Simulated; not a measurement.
Computed with DFT PBE, scalar-relativistic, plane waves, PAW. Cutoff 420 eV, Γ-centred meshes of about 0.25 Å⁻¹ or finer for metals and 0.3 Å⁻¹ for insulators (2π included), Gaussian smearing. These runs have no spin polarisation.

This relaxed Ti2TeS cell comes from a structure search over trial cells.

```yaml
crystal:
  lattice:
    - [12.27353, 0.00000, 0.00000]
    - [0.00000, 3.64410, 0.00000]
    - [0.00000, 0.00000, 6.50414]
  atoms:
    - { symbol: Ti, position: [0.41311, 0.25000, 0.88626] }
    - { symbol: Ti, position: [0.40373, 0.75000, 0.45347] }
    - { symbol: Ti, position: [0.58689, 0.75000, 0.11374] }
    - { symbol: Ti, position: [0.59627, 0.25000, 0.54653] }
    - { symbol: Ti, position: [0.09627, 0.25000, 0.95347] }
    - { symbol: Ti, position: [0.08689, 0.75000, 0.38626] }
    - { symbol: Ti, position: [0.90373, 0.75000, 0.04653] }
    - { symbol: Ti, position: [0.91311, 0.25000, 0.61374] }
    - { symbol: Te, position: [0.74456, 0.25000, 0.90775] }
    - { symbol: Te, position: [0.75544, 0.75000, 0.40775] }
    - { symbol: Te, position: [0.25544, 0.75000, 0.09225] }
    - { symbol: Te, position: [0.24456, 0.25000, 0.59225] }
    - { symbol: S, position: [0.52172, 0.75000, 0.75789] }
    - { symbol: S, position: [0.47828, 0.25000, 0.24211] }
    - { symbol: S, position: [0.02172, 0.75000, 0.74211] }
    - { symbol: S, position: [0.97828, 0.25000, 0.25789] }
```

Question: Is this structure dynamically stable?

Answer: As far as tested, yes. The phonons on a 1×2×1 q mesh of the computed 16-atom cell show no imaginary mode. (Phonon run: 4×8×6 k mesh, Gaussian smearing of 0.10 eV.) After random moves of the atoms it relaxes back. The optical modes at Γ run from 80 to 358 cm⁻¹. Ti on its first site is surrounded by 3 S at 2.41–2.45 Å and 3 Te at 2.82–2.98 Å; Ti on its second site is surrounded by 3 S at 2.45–2.46 Å and 3 Te at 2.82–2.97 Å; Te has 6 Ti at 2.82–2.98 Å; S is surrounded by 6 Ti at 2.41–2.46 Å.

Spin–orbit coupling, which can matter for Te, is left out. Phonons of metals hang on the k mesh and the smearing.

Wall-clock times, where recorded: PBE cell relaxation (16 atoms), 84 s on 4 threads; PBE phonon run, 37 min on 3 threads. They ran on Intel Xeon 6975P-C (Granite Rapids). Launch command of the longer: `dft run input.yaml --threads 3 --pin off --max-ram 7680MiB --backend cpu --events-out ev --progress --plain --runs-dir out`. The times give a sense of scale, and aren't a controlled comparison. The hosts were shared, so the times are rough. The program was a development build.
